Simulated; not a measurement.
Formation energy of LaSi₂ in the ThSi2-type structure

Level of theory: DFT, PBE with spin–orbit coupling, two-component spinors; plane waves to 420 eV with PAW datasets, Γ-centred 10×10×10 mesh, 0.05 eV Gaussian smearing. The datasets are the program's generated set soft_2.

The compound is reported in the structure type of the start.

Symmetry: I4_1/amd, No. 141, tetragonal system. Conventional cell: a = 4.332 Å, b = 4.332 Å, c = 13.916 Å, α = 90.00°, β = 90.00°, γ = 90.00°. La (site symmetry -4m2) is surrounded by 12 Si at 3.16 to 3.28 Å. Around Si (site symmetry 2mm) lie 3 Si at 2.36 to 2.44 Å. (Neighbours are counted to 15 % beyond the shortest distance.)

The elements were computed in their standard states with the same datasets, cutoff and functional. Total energies depend on the potentials used, so only differences within one code and one set of settings carry meaning.

Energy of the relaxed cell (6 atoms, smearing extrapolated to zero): -15058.057 eV. Elements, in eV/atom: La -6255.409, Si -635.812.

What is the formation energy?

[-15058.057 − (2 × -6255.409 + 4 × -635.812)] / 6 = -0.66 eV/atom, or -64 kJ per mole of atoms.

The value is for 0 K, without zero-point energy. A negative value shows stability against the elements alone, not against other compounds or structures.

Run time: the run behind this (6 atoms in its input, 2 SCF iterations) took 2.5 min of wall time on 4 threads of Intel Xeon 6975P-C (Granite Rapids), with a peak memory of 3.5 GiB. Command: `dft run input.yaml --threads 4 --pin off --max-ram 8192MiB --backend cpu --events-out ev --progress --plain --runs-dir out`. The host was shared with other jobs. The program was a development build.
